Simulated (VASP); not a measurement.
# BP: equation of state in the RPA

BP, F-43m (no. 216), 2 atoms in the cell. PBE, RPA total energies; PAW potentials P_GW, B_GW (PBE set).

k mesh of the exchange step: 8 × 8 × 8; Volumes (share of the given one): 0.92, 0.96, 1, 1.04, 1.08.

## Input

INCAR.step1:
```
SYSTEM = BP
ALGO = Normal
EDIFF = 1E-8
ENCUT = 500
GGA = PE
ISMEAR = 0
KPAR = 4
LASPH = .TRUE.
LCHARG = .FALSE.
LREAL = .FALSE.
LWAVE = .TRUE.
PREC = Accurate
SIGMA = 0.05
```

INCAR.step2:
```
SYSTEM = BP
AEXX = 1.0
AGGAC = 0.0
ALDAC = 0.0
ALGO = Eigenval
EDIFF = 1E-8
ENCUT = 500
GGA = PE
HFRCUT = -1
ISMEAR = 0
KPAR = 4
LASPH = .TRUE.
LCHARG = .FALSE.
LHFCALC = .TRUE.
LREAL = .FALSE.
LWAVE = .FALSE.
NELM = 1
PREC = Accurate
PRECFOCK = Fast
SIGMA = 0.05
```

INCAR.step3:
```
SYSTEM = BP
ALGO = ACFDT
EDIFF = 1E-8
ENCUT = 500
ESF_SPLINES = .TRUE.
GGA = PE
ISMEAR = 0
LASPH = .TRUE.
LCHARG = .FALSE.
LREAL = .FALSE.
LWAVE = .FALSE.
NOMEGA = 10
PREC = Accurate
PRECFOCK = Fast
SIGMA = 0.05
```

KPOINTS.step1:
```
k-points
0
Gamma
  8 8 8
```

KPOINTS.step3:
```
k-points
0
Gamma
  5 5 5
```

POSCAR.step1:
```
BP
1.0
    0.0000000000      2.2068040467      2.2068040467
    2.2068040467      0.0000000000      2.2068040467
    2.2068040467      2.2068040467      0.0000000000
P B
1 1
Direct
    0.7500000000      0.7500000000      0.7500000000
    0.0000000000      0.0000000000      0.0000000000
```

POSCAR.step4:
```
BP
1.0
    0.0000000000      2.2383340787      2.2383340787
    2.2383340787      0.0000000000      2.2383340787
    2.2383340787      2.2383340787      0.0000000000
P B
1 1
Direct
    0.7500000000      0.7500000000      0.7500000000
    0.0000000000      0.0000000000      0.0000000000
```

POSCAR.step7:
```
BP
1.0
    0.0000000000      2.2690000000      2.2690000000
    2.2690000000      0.0000000000      2.2690000000
    2.2690000000      2.2690000000      0.0000000000
P B
1 1
Direct
    0.7500000000      0.7500000000      0.7500000000
    0.0000000000      0.0000000000      0.0000000000
```

POSCAR.step10:
```
BP
1.0
    0.0000000000      2.2988586873      2.2988586873
    2.2988586873      0.0000000000      2.2988586873
    2.2988586873      2.2988586873      0.0000000000
P B
1 1
Direct
    0.7500000000      0.7500000000      0.7500000000
    0.0000000000      0.0000000000      0.0000000000
```

POSCAR.step13:
```
BP
1.0
    0.0000000000      2.3279612538      2.3279612538
    2.3279612538      0.0000000000      2.3279612538
    2.3279612538      2.3279612538      0.0000000000
P B
1 1
Direct
    0.7500000000      0.7500000000      0.7500000000
    0.0000000000      0.0000000000      0.0000000000
```

Commands (each step's output is kept before the next begins):
```
cat potpaw_PBE.64/P_GW/POTCAR potpaw_PBE.64/B_GW/POTCAR > POTCAR
cp INCAR.step1 INCAR
cp KPOINTS.step1 KPOINTS
cp POSCAR.step1 POSCAR
mpirun -np 4 vasp_std > vasp.out
cp INCAR.step2 INCAR
mpirun -np 4 vasp_std > vasp.out
rm WAVECAR CHG
cp INCAR.step3 INCAR
cp KPOINTS.step3 KPOINTS
mpirun -np 4 vasp_std > vasp.out
rm WAVECAR CHG
cp INCAR.step1 INCAR
cp KPOINTS.step1 KPOINTS
cp POSCAR.step4 POSCAR
mpirun -np 4 vasp_std > vasp.out
cp INCAR.step2 INCAR
mpirun -np 4 vasp_std > vasp.out
rm WAVECAR CHG
cp INCAR.step3 INCAR
cp KPOINTS.step3 KPOINTS
mpirun -np 4 vasp_std > vasp.out
rm WAVECAR CHG
cp INCAR.step1 INCAR
cp KPOINTS.step1 KPOINTS
cp POSCAR.step7 POSCAR
mpirun -np 4 vasp_std > vasp.out
cp INCAR.step2 INCAR
mpirun -np 4 vasp_std > vasp.out
rm WAVECAR CHG
cp INCAR.step3 INCAR
cp KPOINTS.step3 KPOINTS
mpirun -np 4 vasp_std > vasp.out
rm WAVECAR CHG
cp INCAR.step1 INCAR
cp KPOINTS.step1 KPOINTS
cp POSCAR.step10 POSCAR
mpirun -np 4 vasp_std > vasp.out
cp INCAR.step2 INCAR
mpirun -np 4 vasp_std > vasp.out
rm WAVECAR CHG
cp INCAR.step3 INCAR
cp KPOINTS.step3 KPOINTS
mpirun -np 4 vasp_std > vasp.out
rm WAVECAR CHG
cp INCAR.step1 INCAR
cp KPOINTS.step1 KPOINTS
cp POSCAR.step13 POSCAR
mpirun -np 4 vasp_std > vasp.out
cp INCAR.step2 INCAR
mpirun -np 4 vasp_std > vasp.out
rm WAVECAR CHG
cp INCAR.step3 INCAR
cp KPOINTS.step3 KPOINTS
mpirun -np 4 vasp_std > vasp.out
```

## Result

- RPA volume at rest (Å³/atom): 11.68
- RPA bulk modulus (GPa): 169
- PBE volume at rest (Å³/atom): 11.77
- PBE bulk modulus (GPa): 162
- Exact exchange without correlation: volume at rest (Å³/atom): 11.92
- Exact exchange without correlation: bulk modulus (GPa): 180

Energy against volume (meV/atom, each curve from its lowest point):

| Volume (Å³/atom) | PBE | Exact exchange, no correlation | RPA total |
|---|---|---|---|
| 10.75 | 51.1 | 73.3 | 44.7 |
| 11.21 | 13.8 | 23.3 | 10.4 |
| 11.68 | 0 | 0.4 | 0 |
| 12.15 | 5.7 | 0 | 9.3 |
| 12.62 | 27.4 | 18.5 | 35.1 |

VASP 6.6.1 took 1416 s on 4 cores (AMD EPYC 7R13 (Zen 3)), a shared host.
